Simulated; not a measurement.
# Sc4Si3GePt6: reading a single point

```xyz
14
Lattice="6.4653 0.0781 -0.1177 0.1068 8.6994 -0.1317 -0.0748 -0.0612 4.0601" Properties=species:S:1:pos:R:3 pbc="T T T"
Sc    2.4839    1.5695    0.1471
Sc    3.9752    7.1953    3.6427
Sc    5.7198    2.8316    3.8104
Sc    0.7819    5.7770    3.8771
Pt    1.4095    3.6993    2.0454
Pt    5.2859    5.1155    1.8008
Pt    4.4549    0.8282    2.0569
Pt    1.9910    7.9713    2.0350
Pt    6.4349    8.6795    3.7772
Pt    3.3223    4.2667    0.0420
Ge    0.6275    1.2171    1.8876
Si    6.2063    7.2245    1.7988
Si    3.6867    2.9892    2.0913
Si    2.7672    5.7088    1.8057
```

Method: r2SCAN, no spin polarisation; PAW, plane waves to 500 eV, 3×2×5 (shifted by 0, 0.5, 0.5 steps) mesh, fermi-dirac occupations (width 0.0215 eV), atoms fixed.

Contacts: Pt–Ge at 2.33 Å: least valence density 0.66 e/Å³ and ELF 0.45 there. Sc–Ge at 2.57 Å: least valence density 0.28 e/Å³ and ELF 0.17 there. Pt–Si at 2.29 Å is left out, since its least density falls inside a PAW sphere. Both are smooth PAW fields, read partly inside the augmentation spheres.
At the Fermi level: It is a metal, with about 2.8 states/eV a cell as the mean within 0.25 eV of the Fermi level, mostly Sc d (44 %), Pt d (21 %) and Si p (16 %).
Stress: The pressure is 3.9 GPa (compression positive), so with the atoms held at these fractions the cell would first expand; the forces are large, so a full relaxation may end otherwise. The principal stresses -3.2, 6.7, 8.3 GPa differ, so its shape would change too.
Forces: The largest is on Ge11: 3.65 eV/Å, components (-2.07, 2.40, 1.81). It makes 143° with the line to a nearest neighbour, Pt8 at 2.33 Å, pointing away from it.

Origin: a cell with a point defect, so it need not be a known compound. Caveats: the k mesh is coarse if the cell is a metal; atoms or cell far from equilibrium.

The run behind this (14 atoms in its input) took 2 min of wall time on 2 threads (processor not recorded). The program was a development build.
